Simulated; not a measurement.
**KBr with sulfur replacing Br: Gradients around a point defect**

Defect: sulfur replacing Br, cell charge -1, 54 atoms; a supercell of KBr (rock salt type, Fm-3m) built from a COD entry, with the ions relaxed around the defect (PBE).

Space group Fm-3m (No. 225); a = 19.8000 Å.

```
site  Wyckoff  site symmetry       x       y       z
  K1      32f            .3m  0.3342  0.8342  0.8342
  K2      24e           4m.m  0.5000  0.0000  0.8457
  K6      48h           m.m2  0.8336  0.1664  0.0000
 K27       4a           m-3m  0.0000  0.5000  0.5000
   S       4b           m-3m  0.5000  0.0000  0.0000
Br29      48i           m.m2  0.6687  0.1687  0.0000
Br32      32f            .3m  0.8331  0.1669  0.1669
Br42      24e           4m.m  0.0000  0.5000  0.3316
```

One atom of each set is listed; the run and its k-mesh use a cell of 54 atoms with edges of 14.00, 14.00, 14.00 Å.

Method: Kohn–Sham DFT, r2SCAN, plane waves and PAW, scalar-relativistic, 500 eV cutoff, Γ-centred 2×2×2 k-points, Fermi–Dirac smearing 0.01 eV, cell charge -1.

Conventions: |V_zz| ≥ |V_yy| ≥ |V_xx|, η = (V_xx − V_yy)/V_zz, C_Q = eQV_zz/h.

Moments used: Q(33S) = -69.40 mb; Q(39K) = 60.30 mb; Q(79Br) = 308.7 mb.

(1) List the sites by distance from the defect with their parameters.

Answers

(1) The run is not spin-polarised.

```
site  atoms alike  distance (Å)  V_zz (10²¹ V/m²)     η  C_Q (MHz)
   S            1          0.00              0.00     –          0
  K2            6          3.06             -1.82  0.00      -2.65
Br29           12          4.72              0.81  0.55       6.07
  K1            8          5.69             0.082  0.00      0.119
Br42            6          6.57              0.11  0.00      0.838
  K6           12          7.38              0.24  0.17      0.344
Br32            8          8.08              0.27  0.00       1.99
 K27            1          9.90              0.00     –          0
```

In the pure host every site is cubic and has no gradient, so all of these come from the defect and its images.

The impurity has 6 K at 3.06 Å.

The defect repeats with the cell of 54 atoms, so it feels its images. K6, Br32 and K27 lie about as near to a second image as to the first, so V_zz and η there (zeros too) aren't those beside a lone defect. The relaxation keeps the site symmetry m-3m of the start, so the impurity can't leave its site; a start off the site could end lower. A uniform background compensates the cell's charge.

Run time: the run behind this (54 atoms in its input) took 2 min of wall time on 4 threads of Arm Neoverse V1, with a peak memory of 7.6 GiB. Launch command: `dft run input.yaml --threads 4 --pin off --max-ram 8192MiB --backend cpu --events-out ev --progress --plain --runs-dir out`. The machine was shared, so the time is rough. The program was a development build.
